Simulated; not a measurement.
Computed with an electronic-structure code, DFT PBE, scalar-relativistic, plane waves, PAW, and for the lanthanide a 4f-in-core norm-conserving potential. Settings: cutoff 690 eV, Γ-centred meshes spaced at most about 0.3 Å⁻¹, and about 0.25 Å⁻¹ or finer for metals (2π included), Gaussian smearing. No spin polarisation.

Temperature and zero-point effects are left out.

Compare these two cells of HoS4, each relaxed at this level.

A. Space group P6/mmm (No. 191), hexagonal, a = 5.431 Å, c = 5.311 Å. Ho has 8 S at 2.66–2.72 Å; around S on a site of symmetry mmm lie 4 S at 2.72 Å and 2 Ho at 2.72 Å; around S on a site of symmetry 6/mmm lie 2 Ho at 2.66 Å.

B. Space group P6/mmm (No. 191), hexagonal, a = 5.460 Å, c = 4.904 Å. Ho is surrounded by 2 S at 2.45 Å and 12 S at 3.67 Å; S on a site of symmetry mmm has 6 S at 2.73 Å; around S on a site of symmetry 6/mmm lie 2 Ho at 2.45 Å and 6 S at 2.73 Å.

Question: Which placement of the atoms is lower in energy, and by how much?

Answer: A is lower, by 0.54 eV/atom. The two share one framework of sites and differ in which element sits where. A has space group P6/mmm (No. 191), 27.1 Å³/atom and no gap on its mesh; B has space group P6/mmm (No. 191), 25.3 Å³/atom and no gap. Counting S atoms around Ho (those within 1.25 times the shortest such distance or 1.15 times the sum of covalent radii, 1.27 where that leaves under three; a plus sign parts nearer from farther groups), A has Ho 8 and B has Ho 2+12. The lower one is the more open, so pressure narrows the difference. Both come from invented guesses.

In P6/mmm at 27.1 Å³/atom, P6/mmm at 25.3 Å³/atom an odd number of valence electrons (the lanthanide is held trivalent, its 4f shell in the core) allows no gap without spin; another valence of the lanthanide, a larger cell or a magnetic state could open one.

The lanthanide is trivalent by construction, without f bands, f moments or other valences.
